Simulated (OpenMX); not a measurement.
# AgAu (P4/mmm) in OpenMX: a series of runs, part 2 of 2

OpenMX 3.8.5. Earlier steps stand in the parts before.

### 6 Single point, PBE

This run uses another cell than the first one, of 19.29 Å³/atom, 1.174 times its volume.

The input, AgAu.dat:

```
System.CurrrentDirectory             ./
System.Name                          AgAu
DATA.PATH                            ./DFT_DATA13
level.of.stdout                      1
level.of.fileout                     0
Species.Number                       2
<Definition.of.Atomic.Species
  Ag  Ag7.0-s3p2d2           Ag_PBE13
  Au  Au7.0-s3p2d2f1         Au_PBE13
Definition.of.Atomic.Species>

Atoms.Number                         2
Atoms.SpeciesAndCoordinates.Unit     FRAC
<Atoms.SpeciesAndCoordinates
    1  Ag    0.0000000000    0.0000000000    0.0000000000   8.500  8.500
    2  Au    0.5000000000    0.5000000000    0.5000000000   8.500  8.500
Atoms.SpeciesAndCoordinates>

Atoms.UnitVectors.Unit               Ang
<Atoms.UnitVectors
     3.0347200000    0.0000000000    0.0000000000
     0.0000000000    3.0347200000    0.0000000000
     0.0000000000    0.0000000000    4.1895200000
Atoms.UnitVectors>

scf.XcType                           GGA-PBE
scf.SpinPolarization                 off
scf.ElectronicTemperature            580.226
scf.energycutoff                     400.0
scf.maxIter                          100
scf.EigenvalueSolver                 band
scf.Kgrid                            7 7 5
scf.Mixing.Type                      rmm-diisk
scf.Init.Mixing.Weight               0.05
scf.Min.Mixing.Weight                0.001
scf.Max.Mixing.Weight                0.3
scf.Mixing.History                   25
scf.Mixing.StartPulay                8
scf.criterion                        1.0e-8
scf.stress.tensor                    on
MD.Type                              nomd
```

Potentials or basis: OpenMX 2013 PBE set, Ag7.0-s3p2d2, Au7.0-s3p2d2f1, grid cutoff 400 Ry.

Started as:

```bash
openmx AgAu.dat -nt 1 > AgAu.std
```

AgAu.out:

```text
Required cutoff energy (Ryd) for 3D-grids = 400.0000
      Used cutoff energy (Ryd) for 3D-grids = 388.9285, 388.9285, 393.6530
  Num. of grids of a-, b-, and c-axes = 36, 36, 50

  Num.Grid1.    36
  Num.Grid2.    36
  Num.Grid3.    50

  Cell_Volume =    260.374248232105 (Bohr^3)
  GridVol     =      0.004018121115 (Bohr^3)
  Cell vectors (bohr) of the grid cell (gtv)
    gtv_a =  0.159299701446,  0.000000000000,  0.000000000000
    gtv_b =  0.000000000000,  0.159299701446,  0.000000000000
    gtv_c =  0.000000000000,  0.000000000000,  0.158340896473
    |gtv_a| =  0.159299701446
    |gtv_b| =  0.159299701446
    |gtv_c| =  0.158340896473

***********************************************************

***********************************************************
                  SCF history at MD= 1
***********************************************************

   SCF=   1  NormRD=  1.000000000000  Uele= -31.890260045621
   SCF=   2  NormRD=  0.909980429038  Uele= -32.009065967817
   SCF=   3  NormRD=  0.461367568476  Uele= -32.559945521501
   SCF=   4  NormRD=  0.283643493702  Uele= -32.799205158579
   SCF=   5  NormRD=  0.195639692608  Uele= -32.901901573092
   SCF=   6  NormRD=  0.139118378597  Uele= -32.949386072770
   SCF=   7  NormRD=  0.099294773665  Uele= -32.973228700444
   SCF=   8  NormRD=  0.070741309110  Uele= -32.986276080430
   SCF=   9  NormRD=  0.002896391107  Uele= -33.006497042265
   SCF=  10  NormRD=  0.000547755215  Uele= -33.009601402252
   SCF=  11  NormRD=  0.000519881553  Uele= -33.009439977379
   SCF=  12  NormRD=  0.000033521769  Uele= -33.009389134244
   SCF=  13  NormRD=  0.000004028053  Uele= -33.009397948940
   SCF=  14  NormRD=  0.000000304278  Uele= -33.009398457678
   SCF=  15  NormRD=  0.000000019209  Uele= -33.009398610225
   SCF=  16  NormRD=  0.000000003269  Uele= -33.009398607708

***********************************************************
        Total energy (Hartree) at MD = 1
***********************************************************

  Uele.        -33.009398607708

  Ukin.         89.285837695687
  UH0.       -2732.440114813887
  UH1.           0.011084093807
  Una.         -66.088729224099
  Unl.         -23.780621631574
  Uxc0.        -15.787241751995
  Uxc1.        -15.787241751995
  Ucore.      2544.892831206071
  Uhub.          0.000000000000
  Ucs.           0.000000000000
  Uzs.           0.000000000000
  Uzo.           0.000000000000
  Uef.           0.000000000000
  UvdW           0.000000000000
  Utot.       -219.694196177986

  Note:

  Utot = Ukin+UH0+UH1+Una+Unl+Uxc0+Uxc1+Ucore+Uhub+Ucs+Uzs+Uzo+Uef+UvdW

  Uene:   band energy
  Ukin:   kinetic energy
  UH0:    electric part of screened Coulomb energy
  UH1:    difference electron-electron Coulomb energy
  Una:    neutral atom potential energy
  Unl:    non-local potential energy
  Uxc0:   exchange-correlation energy for alpha spin
  Uxc1:   exchange-correlation energy for beta spin
  Ucore:  core-core Coulomb energy
  Uhub:   LDA+U energy
  Ucs:    constraint energy for spin orientation
  Uzs:    Zeeman term for spin magnetic moment
  Uzo:    Zeeman term for orbital magnetic moment
  Uef:    electric energy by electric field
  UvdW:   semi-empirical vdW energy

  (see also PRB 72, 045121(2005) for the energy contributions)

  Chemical potential (Hartree)      -0.156239951831

***********************************************************
           Eigenvalues (Hartree) of SCF KS-eq.
***********************************************************

   Chemical Potential (Hatree) =  -0.15623995183106
   Number of States            =  33.99999999999994
   Eigenvalues
              Up-spin           Down-spin

   kloop=0
   k1=  -0.42857 k2=  -0.42857 k3=  -0.40000

    1   -2.23464973434772  -2.23464973434772
    2   -2.23464046203653  -2.23464046203653
    3   -2.23317630949521  -2.23317630949521
    4   -2.17987241314784  -2.17987241314784
    5   -2.17986876883172  -2.17986876883172
    6   -2.17897368406050  -2.17897368406050
[... 16 lines left out ...]
   23    0.19456229920998   0.19456229920998
   24    0.23789892529583   0.23789892529583
   [... 21 higher levels ...]

   kloop=1
   k1=  -0.42857 k2=  -0.42857 k3=  -0.20000

    1   -2.23473278983976  -2.23473278983976
    2   -2.23470776460255  -2.23470776460255
    3   -2.23318256877740  -2.23318256877740
    4   -2.17991905104725  -2.17991905104725
    5   -2.17991169385484  -2.17991169385484
    6   -2.17902395143539  -2.17902395143539
[... 16 lines left out ...]
   23    0.21159197310577   0.21159197310577
   24    0.26290176661862   0.26290176661862
   [... 21 higher levels ...]

   [... 120 further k-points ...]

   kloop=122
   k1=   0.00000 k2=  -0.00000 k3=   0.00000

    1   -2.23354680035424  -2.23354680035424
    2   -2.23269131524585  -2.23269131524585
    3   -2.23269121233614  -2.23269121233614
    4   -2.17917562459322  -2.17917562459322
    5   -2.17832200242846  -2.17832200242846
    6   -2.17832195314454  -2.17832195314454
[... 16 lines left out ...]
   23    0.52391543088802   0.52391543088802
   24    0.56242264918684   0.56242264918684
   [... 21 higher levels ...]

***********************************************************
                   Mulliken populations
***********************************************************

  Total spin moment (muB)   0.000000000

                    Up spin      Down spin     Sum           Diff
      1   Ag      8.424306089  8.424306089  16.848612177   0.000000000
      2   Au      8.575693911  8.575693911  17.151387823   0.000000000

 Sum of MulP: up   =    17.00000 down          =    17.00000
              total=    34.00000 ideal(neutral)=    34.00000

  Decomposed Mulliken populations

    1   Ag          Up spin      Down spin     Sum           Diff
            multiple
  s           0    0.341604948  0.341604948   0.683209897   0.000000000
   sum over m      0.341604948  0.341604948   0.683209897   0.000000000
  s           1    0.001910659  0.001910659   0.003821317   0.000000000
   sum over m      0.001910659  0.001910659   0.003821317   0.000000000
  s           2   -0.000350958 -0.000350958  -0.000701917   0.000000000
   sum over m     -0.000350958 -0.000350958  -0.000701917   0.000000000
   sum over m+mul  0.343164649  0.343164649   0.686329298   0.000000000
  px          0    0.999288396  0.999288396   1.998576793   0.000000000
  py          0    0.999288397  0.999288397   1.998576794   0.000000000
  pz          0    0.999138475  0.999138475   1.998276949   0.000000000
   sum over m      2.997715268  2.997715268   5.995430537   0.000000000
  px          1    0.067692645  0.067692645   0.135385290   0.000000000
  py          1    0.067693149  0.067693149   0.135386299   0.000000000
  pz          1    0.074426025  0.074426025   0.148852049   0.000000000
   sum over m      0.209811819  0.209811819   0.419623638   0.000000000
   sum over m+mul  3.207527087  3.207527087   6.415054175   0.000000000
  d3z^2-r^2   0    0.973818987  0.973818987   1.947637974   0.000000000
  dx^2-y^2    0    0.967512811  0.967512811   1.935025622   0.000000000
  dxy         0    0.971723113  0.971723113   1.943446226   0.000000000
  dxz         0    0.960609107  0.960609107   1.921218214   0.000000000
  dyz         0    0.960609008  0.960609008   1.921218016   0.000000000
   sum over m      4.834273026  4.834273026   9.668546053   0.000000000
  d3z^2-r^2   1    0.008666590  0.008666590   0.017333181   0.000000000
  dx^2-y^2    1    0.005673043  0.005673043   0.011346086   0.000000000
  dxy         1    0.009985146  0.009985146   0.019970291   0.000000000
  dxz         1    0.007508285  0.007508285   0.015016571   0.000000000
  dyz         1    0.007508262  0.007508262   0.015016524   0.000000000
   sum over m      0.039341326  0.039341326   0.078682652   0.000000000
   sum over m+mul  4.873614352  4.873614352   9.747228705   0.000000000

    2   Au          Up spin      Down spin     Sum           Diff
            multiple
  s           0    0.438269509  0.438269509   0.876539018   0.000000000
   sum over m      0.438269509  0.438269509   0.876539018   0.000000000
  s           1   -0.009549823 -0.009549823  -0.019099647   0.000000000
   sum over m     -0.009549823 -0.009549823  -0.019099647   0.000000000
  s           2    0.000743179  0.000743179   0.001486359   0.000000000
   sum over m      0.000743179  0.000743179   0.001486359   0.000000000
   sum over m+mul  0.429462865  0.429462865   0.858925730   0.000000000
  px          0    0.992630703  0.992630703   1.985261406   0.000000000
  py          0    0.992630706  0.992630706   1.985261411   0.000000000
  pz          0    0.994489552  0.994489552   1.988979104   0.000000000
   sum over m      2.979750961  2.979750961   5.959501921   0.000000000
  px          1    0.102352065  0.102352065   0.204704130   0.000000000
  py          1    0.102352708  0.102352708   0.204705416   0.000000000
  pz          1    0.090858267  0.090858267   0.181716533   0.000000000
   sum over m      0.295563039  0.295563039   0.591126079   0.000000000
   sum over m+mul  3.275314000  3.275314000   6.550628000   0.000000000
  d3z^2-r^2   0    0.967756405  0.967756405   1.935512810   0.000000000
  dx^2-y^2    0    0.944917299  0.944917299   1.889834598   0.000000000
  dxy         0    0.971398974  0.971398974   1.942797949   0.000000000
  dxz         0    0.955754609  0.955754609   1.911509219   0.000000000
  dyz         0    0.955754530  0.955754530   1.911509060   0.000000000
   sum over m      4.795581818  4.795581818   9.591163636   0.000000000
  d3z^2-r^2   1    0.008032576  0.008032576   0.016065152   0.000000000
  dx^2-y^2    1    0.004258357  0.004258357   0.008516713   0.000000000
  dxy         1    0.006177690  0.006177690   0.012355380   0.000000000
  dxz         1    0.005122518  0.005122518   0.010245036   0.000000000
  dyz         1    0.005122512  0.005122512   0.010245024   0.000000000
   sum over m      0.028713652  0.028713652   0.057427304   0.000000000
   sum over m+mul  4.824295470  4.824295470   9.648590940   0.000000000
  f5z^2-3r^2  0    0.007391968  0.007391968   0.014783935   0.000000000
  f5xz^2-xr^2 0    0.005635584  0.005635584   0.011271168   0.000000000
  f5yz^2-yr^2 0    0.005635598  0.005635598   0.011271195   0.000000000
  fzx^2-zy^2  0    0.009962291  0.009962291   0.019924581   0.000000000
  fxyz        0    0.004094624  0.004094624   0.008189248   0.000000000
  fx^3-3*xy^2 0    0.006950750  0.006950750   0.013901500   0.000000000
  f3yx^2-y^3  0    0.006950763  0.006950763   0.013901526   0.000000000
   sum over m      0.046621576  0.046621576   0.093243153   0.000000000
   sum over m+mul  0.046621576  0.046621576   0.093243153   0.000000000

***********************************************************
       xyz-coordinates (Ang) and forces (Hartree/Bohr)
***********************************************************

<coordinates.forces
  2
    1    Ag     0.00000   0.00000   0.00000  -0.000000000086  0.000000000000 -0.000000000000
    2    Au     1.51736   1.51736   2.09476   0.000000000087  0.000000000000  0.000000000000
coordinates.forces>

***********************************************************
       Fractional coordinates of the final structure
***********************************************************

     1     Ag     0.00000000000000   0.00000000000000   0.00000000000000
     2     Au     0.50000000000000   0.50000000000000   0.50000000000000
```

What came out:

```yaml
Free_energy: -5978.1889 eV
Pressure: -6.1 GPa
Band_gap_on_the_k_mesh: none (metal or under the smearing width)
Mulliken_charges: Ag +0.15; Au -0.15 e
```

Caveat: Mulliken charges move with the basis; the basis of atomic orbitals isn't converged, which shifts pressures, moduli and gaps. The run has no spin-orbit coupling, so splittings on Au are missing.

### 7 Overview

```csv
cell,gap on the mesh (eV),pressure (GPa)
"P4/mmm, 16.44 Å³/atom",none,15.3
"P4/mmm, 17.13 Å³/atom",none,7.8
"P4/mmm, 17.84 Å³/atom",none,1.9
"P4/mmm, 18.56 Å³/atom",none,-2.6
"P4/mmm, 19.29 Å³/atom",none,-6.1
```

Alike in all rows: task single point; level PBE; potentials or basis OpenMX 2013 PBE set, Ag7.0-s3p2d2, Au7.0-s3p2d2f1, grid cutoff 400 Ry; no spin polarisation; k mesh 7 × 7 × 5; smearing fermi-dirac 0.05 eV.

Caveats: the basis of atomic orbitals isn't converged, which shifts pressures, moduli and gaps.

Total energies depend on the potentials used, so only differences within one code and one set of settings carry meaning.
